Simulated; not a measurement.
The calculation used DFT PBE, scalar-relativistic, plane waves, PAW. Cutoff 420 eV, Γ-centred meshes of about 0.25 Å⁻¹ or finer for metals and 0.3 Å⁻¹ for insulators (2π included), Gaussian smearing. No spin polarisation.

These are static total energies at zero pressure.

Two relaxed structures of SnBr3:

A.

```cif
data_structure
_symmetry_space_group_name_H-M 'R-3:H'
_symmetry_Int_Tables_number 148
_cell_length_a 7.0872
_cell_length_b 7.0872
_cell_length_c 19.1562
_cell_angle_alpha 90.000
_cell_angle_beta 90.000
_cell_angle_gamma 120.000
_cell_volume 833.28
loop_
_atom_site_label
_atom_site_type_symbol
_atom_site_symmetry_multiplicity
_atom_site_Wyckoff_symbol
_atom_site_fract_x
_atom_site_fract_y
_atom_site_fract_z
_atom_site_occupancy
Sn1 Sn 3 b 0.33333 0.66667 0.16667 1
Sn2 Sn 3 a 0.00000 0.00000 0.00000 1
Br1 Br 18 f 0.34432 0.36275 0.08708 1
```

B.

```cif
data_structure
_symmetry_space_group_name_H-M 'P6_3/mcm'
_symmetry_Int_Tables_number 193
_cell_length_a 7.3886
_cell_length_b 7.3886
_cell_length_c 6.9665
_cell_angle_alpha 90.000
_cell_angle_beta 90.000
_cell_angle_gamma 120.000
_cell_volume 329.36
loop_
_atom_site_label
_atom_site_type_symbol
_atom_site_symmetry_multiplicity
_atom_site_Wyckoff_symbol
_atom_site_fract_x
_atom_site_fract_y
_atom_site_fract_z
_atom_site_occupancy
Sn1 Sn 2 b 0.00000 0.00000 0.00000 1
Br1 Br 6 g 0.69962 0.00000 0.75000 1
```

Problem. Which form is favoured at zero pressure, and by what margin per atom?

Solution. A is lower, by 28 meV/atom. A has space group R-3 (No. 148), 34.7 Å³/atom and a gap of 0.98 eV on its mesh; B has space group P6_3/mcm (No. 193), 41.2 Å³/atom and no gap. In A, Sn on its first site is surrounded by 6 Br at 2.67 Å; Sn on its second site is surrounded by 6 Br at 3.01 Å; around Br lie 1 Sn at 2.67 Å and 1 Sn at 3.01 Å. In B, Sn has 6 Br at 2.82 Å and 2 Sn at 3.48 Å; around Br lie 2 Sn at 2.82 Å. Both come from trial cells of a structure search, whose lowest cell (R3, 40.4 Å³/atom) lies 54 meV/atom below the lower of the two.

For metals, differences of a few meV/atom aren't resolved. No dispersion correction is applied, so the spacing and binding between layers, chains or molecules are poorly described (P6_3/mcm), and this can change margins and order among such cells. Kohn–Sham gaps at this level usually fall short of measured ones. With atoms moved at random, A came back. B had no clear such test and can be a saddle point. Some candidate types were left out of the draw beforehand, so a known form may be missing.

Run times: 3 of the runs behind this (PBE cell relaxation; inputs of 8 atoms) took 1.7 to 15 min of wall time each, on one thread of Intel Xeon at 2.5 GHz (Skylake/Cascade Lake). Launch command: `dft run input.yaml --threads 1 --pin off --max-ram 2560MiB --backend cpu --events-out ev --progress --plain --runs-dir out`. The hosts were shared with other jobs. The program was a development build.
